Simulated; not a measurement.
# C: from a guess to a relaxed structure, part 2 of 2

The task: take a trial cell of C to zero force and stress.

DFT PBE, scalar-relativistic, plane waves, PAW.

## Step 4: Full relaxation

The end of the coarse run is made exact in the group found at a tolerance of 0.06 Å and reduced to its primitive cell.

Input file input.yaml:

```yaml
crystal:
  lattice:
    - [-2.1893959733, 2.1893959733, 1.2551624278]
    - [2.1893959733, -2.1893959733, 1.2551624278]
    - [2.1893959733, 2.1893959733, -1.2551624278]
  atoms:
    - { symbol: C, position: [0.6802408877, 0.6802408877, 0.3604817755] }
    - { symbol: C, position: [0.3197591123, 0.3197591123, 0.6395182245] }
    - { symbol: C, position: [0.3197591123, 0.6802408877, 0.0] }
    - { symbol: C, position: [0.6802408877, 0.3197591123, 0.0] }
basis:
  ecutwfc: 420
kpoints:
  mp_grid: { grid: [10, 10, 10] }
hamiltonian:
  xc: pbe
scf:
  occupations: { method: gaussian, width: 0.02 }
output:
  forces: true
  stress: true
  eigenvalues: true
  write_density: true
  write_potential: true
  elf: true
  volumetric_format: npy
relax:
  adjacent_minimum: "off"
  f_tol: 0.01
  max_steps: 80
  cell: { stress_tol: 0.05 }
```

Command:

```console
$ dft run input.yaml --threads 1 --pin off --max-ram 2560MiB --backend cpu --events-out ev --progress --plain --runs-dir out
```

Standard output, shortened:

```text
Warning: RAYON_NUM_THREADS=1 ignored (pool sized by the plan → 1); use --threads N
[...]
Pseudopotentials: kind: paw
Pseudopotential: C, paw, valence charge 4, recommended cutoff 420 eV (normal), C.paw
Functional definition: PBE
[...]
Crystal: 4 atoms, lattice volume = 24.066 Å³
Basis set: ecut = 420 eV, 493 PW (Γ), exchange–correlation on 48×48×48 points (8 copies of the dense FFT grid, shifted against one another)
Bands: 12, of which v1, the nominal top of the filled ones, is band 8 counted from 1 (7 counted from 0)
Symmetry: 16 space group operations
Space group: I4/mmm (ITA 139), of the structure as read, at distance tolerance 2.9e-5 Å
k-points: 102 of 1000
[...]
SCF iter   1: F=—  HF=-1002.446239 eV  |F-HF|=—  |Δ(HF+E_count)|=         —  Δρ=8.71e-3  dr2=7.78e-3  ethr=1.77e-3  ⟨swp⟩=5.8  Hψ=6858  notcnv=0
[...]
        0.001365       0.000000       0.000000
        0.000000       0.001365       0.000000
        0.000000      -0.000000      -0.017549
  P = ⅓ Tr σ = -0.0049 GPa (-0.049 kbar)
--- Band table (eV; the first three rows and the last of 102) ---
  k-point 0: bands = ["-8.7865", "0.7885", "3.1560", "3.1560", "5.2955", "9.2832", "9.2832", "11.6545", "17.0001", "17.3064", "17.3064", "21.5316"]
[...]
--- Relaxed structure (1 steps of the walk, 1 accepted, 1 SCFs on fresh bases) ---
  F+E_penalty+E_count = -1002.44574025 eV   max|allowed force component| = 4.919e-4 eV/Å   (the final SCF, on the basis selected at the relaxed cell)
  cell:  # Å, volume = 24.0663 Å³
    - [-2.1893959733, 2.1893959733, 1.2551624278]
    - [2.1893959733, -2.1893959733, 1.2551624278]
    - [2.1893959733, 2.1893959733, -1.2551624278]
  atoms:
    - { symbol: C, position: [0.6802408877249999, 0.6802408877249999, 0.36048177545] }
    - { symbol: C, position: [0.319759112275, 0.319759112275, 0.63951822455] }
    - { symbol: C, position: [0.319759112275, 0.6802408877249999, 0.0] }
    - { symbol: C, position: [0.6802408877249999, 0.319759112275, 0.0] }
```

Run time: 4 s. Hardware: 1 thread of Arm Neoverse V2, shared host; peak memory 0.3 GiB.

The steps of the relaxation:

| step | energy from step 1 (eV/cell) | largest force component (eV/Å) | pressure (GPa) | volume (Å³) |
| --- | --- | --- | --- | --- |
| 1 | 0.0000 | 0.0005 | 0.00 | 24.07 |
| 2 | 0.0000 | 0.0005 | 0.00 | 24.07 |

Step 1 is the start. Step 2 repeats the geometry before it on a plane-wave basis chosen anew for that cell, so its energy need not be comparable with the rows above.

Lengths and angles in the start's conventional setting:

|  | before | after | change |
| --- | --- | --- | --- |
| a (Å) | 4.379 | 4.379 | 0.0 % |
| b (Å) | 4.379 | 4.379 | 0.0 % |
| c (Å) | 2.510 | 2.510 | 0.0 % |
| volume (Å³/atom) | 6.02 | 6.02 | 0.0 % |
| shortest distance (Å) | 1.524 | 1.524 | 0.0 % |
| space group (0.01 Å) | I4/mmm | I4/mmm | same |

Forces and stress were held to the start's 16 operations: a distortion of lower symmetry was not tested.

The maps below are laid out on this run's own conventional cell (a, b, c = 4.379, 4.379, 2.510 Å).

Density in a lattice plane of the grid's cell (edges 4.38 and 4.38 Å, at 0.000 of the third edge), which holds C.

Ten even steps from ' ' (0.07 e/Å³) to '@' (1.81 e/Å³):
```
                                                
        ............          ............      
      ....::------::::::..::::::------::....    
    ....--==++****++====--====++****++==--....  
    ..::==**%%%%%%%%##******##%%%%%%%%**==::..  
    ..::==**%%@@@@@@@@%%%%%%@@@@@@@@%%**==::..  
      ::--**%%@@@@@@@@%%##%%@@@@@@@@%%**--::    
      ..--++%%@@@@%%##**++**##%%@@@@%%++--..    
      ..::==##%%%%##++==--==++##%%%%##==::..    
      ..::==**####**==--::--==**####**==::..    
      ..::==##%%%%##++==--==++##%%%%##==::..    
      ..--++%%@@@@%%##**++**##%%@@@@%%++--..    
      ::--**%%@@@@@@@@%%##%%@@@@@@@@%%**--::    
    ..::==**%%@@@@@@@@%%%%%%@@@@@@@@%%**==::..  
    ..::==**%%%%%%%%##******##%%%%%%%%**==::..  
    ....--==++****++====--====++****++==--....  
      ....::------::::::..::::::------::....    
        ............          ............      
                                                
                                                
```
Columns run along the first of these edges and rows up along the second, over one cell in 24 and 20 even steps from the bottom left corner. Atoms in the plane (fractional): C at (0.68, 0.68), C at (0.32, 0.32), C at (0.68, 0.32), C at (0.32, 0.68).

ELF in the same plane.

Ten even steps from '0' (0.01) to '9' (0.94):
```
000000000000000000000000
000012222222222222221000
000234554455555445543200
001356654578887545665310
001456432479997423465410
002455200269996200255420
001354310268986201345310
001356655567776555665310
001468998764346789986410
001468999863236899986410
001468998764346789986410
001356655567776555665310
001354310268986201345310
002455200269996200255420
001456432479997423465410
001356654578887545665310
000234554455555445543200
000012222222222222221000
000000000000000000000000
000000000000000000000000
```
Columns run along the first of these edges and rows up along the second, over one cell in 24 and 20 even steps from the bottom left corner. Atoms in the plane (fractional): C at (0.68, 0.68), C at (0.32, 0.32), C at (0.68, 0.32), C at (0.32, 0.68).

Both are smooth fields of the valence electrons: close to the nuclei they are not physical.

The highest ELF values outside the cores: 0.94 on the C–C line, 0.8 Å from C.

## Step 5: The same system, input altered

Input file input.yaml:

```yaml
crystal:
  lattice:
    - [-1.15857799, 1.15857799, 0.66420309]
    - [1.15857799, -1.15857799, 0.66420309]
    - [1.15857799, 1.15857799, -0.66420309]
  atoms:
    - { symbol: C, position: [0.6802408877, 0.6802408877, 0.3604817754] }
    - { symbol: C, position: [0.3197591123, 0.3197591123, 0.6395182246] }
    - { symbol: C, position: [0.3197591123, 0.6802408877, 0.0] }
    - { symbol: C, position: [0.6802408877, 0.3197591123, 0.0] }
basis:
  ecutwfc: 420
kpoints:
  mp_grid: { grid: [10, 10, 10] }
hamiltonian:
  xc: pbe
scf:
  occupations: { method: gaussian, width: 0.02 }
  max_iter: 60
output:
  forces: true
  eigenvalues: true
  stress: true
```

Command:

```console
$ dft run input.yaml --threads 1 --pin off --max-ram 2560MiB --backend cpu --events-out ev --progress --plain --runs-dir out
```

Standard output, shortened:

```text
Warning: RAYON_NUM_THREADS=1 ignored (pool sized by the plan → 1); use --threads N
[...]
Pseudopotentials: kind: paw
Pseudopotential: C, paw, valence charge 4, recommended cutoff 420 eV (normal), C.paw
Functional definition: PBE
[...]
Crystal: 4 atoms, lattice volume = 3.566 Å³
Basis set: ecut = 420 eV, 63 PW (Γ), exchange–correlation on 24×24×24 points (8 copies of the dense FFT grid, shifted against one another)
Bands: 12, of which v1, the nominal top of the filled ones, is band 8 counted from 1 (7 counted from 0)
Symmetry: 16 space group operations
Space group: I4/mmm (ITA 139), of the structure as read, at distance tolerance 1.5e-5 Å
k-points: 102 of 1000
[...]
SCF iter   1: F=—  HF=-635.819657 eV  |F-HF|=—  |Δ(HF+E_count)|=         —  Δρ=2.98e0  dr2=6.58e1  ethr=1.77e-3  ⟨swp⟩=8.5  Hψ=8897  notcnv=0
[...]
SCF iter   7: F=-725.119620 eV  HF=-725.119620 eV  |F-HF|=3.02e-8  |Δ(HF+E_count)|=   1.54e-7  Δρ=6.37e-5  dr2=4.70e-8  ethr=6.25e-10  ⟨swp⟩=13.0  Hψ=10427  notcnv=0
[...]
SCF converged after 7 iterations
Free energy (F): -725.119620 eV
[...]
E sigma→0 (E₀):  -725.119540 eV
Entropy (-TS):   -0.000161 eV (-0.040 meV/atom)
Fermi energy:    81.740465 eV
[...]
--- Forces (eV/Å), atoms counted from 1 ---
  atom   1  C      2.06966487     2.06966487    -0.00000000
  atom   2  C     -2.06966487    -2.06966487     0.00000000
  atom   3  C      2.06966487    -2.06966487    -0.00000000
  atom   4  C     -2.06966487     2.06966487     0.00000000
[...]
--- Stress (GPa, compression-positive) ---
    17808.899502      -0.000000       0.000000
       -0.000000   17808.899502       0.000000
        0.000000      -0.000000   19349.256943
  P = ⅓ Tr σ = 18322.3520 GPa (183223.520 kbar)
--- Band table (eV; the first three rows and the last of 102) ---
  k-point 0: bands = ["21.4815", "44.6263", "44.6263", "45.9552", "69.3605", "73.2597", "73.2597", "78.7147", "87.3432", "90.1334", "91.5004", "91.5004"]
[...]
```

Wall time 0.88 s (1 thread of Arm Neoverse V2, shared host); peak memory 0.23 GiB.

## Step 6: A look at that input

The program finished normally. It gives a pressure of 18322 GPa and a largest force of 2.9 eV/Å, far from the sound run.

Lengths in ångström are taken as bohr, or scaled as if they were, so every distance is 0.53 of its value. The shortest distance in the input is 0.81 Å, between atoms 1 (C) and 2 (C).

Remedy: give the lengths in the unit that the input reads.

| run | ending | energy change | pressure (GPa) | gap (eV) | force (eV/Å) | cycles | time |
| --- | --- | --- | --- | --- | --- | --- | --- |
| step 4 | converged | 0 | 0.0 | 2.73 | 0.00 | - | 4 s |
| altered | converged | +69.33 eV/atom | 18322.4 | 0.00 | 2.93 | 7 | 0.88 s |

Changing the structure moves the energy by +69.33 eV/atom, and the pressure goes from 0.0 to 18322.4 GPa, the gap on the mesh closes (it was 2.73 eV) and the largest force goes from 0.00 to 2.93 eV/Å.

## Step 7: Summary of results

This closing draws on all 2 parts. Changes of volume or cell count from the first structure of part 1.

```
                              quantity                                                                      value
symmetry at the end (tolerance 0.02 Å)                                               space group I4/mmm (No. 139)
                     conventional cell  a = 4.379 Å, b = 4.379 Å, c = 2.510 Å, α = 90.00°, β = 90.00°, γ = 90.00°
                                volume                                                               6.02 Å³/atom
        energy over the standard state                                                              +0.33 eV/atom
                       gap on the mesh                                                                    2.73 eV
```

The space group I4/mmm (No. 139) is kept, and the volume per atom grows by 6.4 % from the first guess. It lies above the element's standard state, so it is metastable at best. No finished test with a distortion of lower symmetry is shown, so the end may be a saddle point.
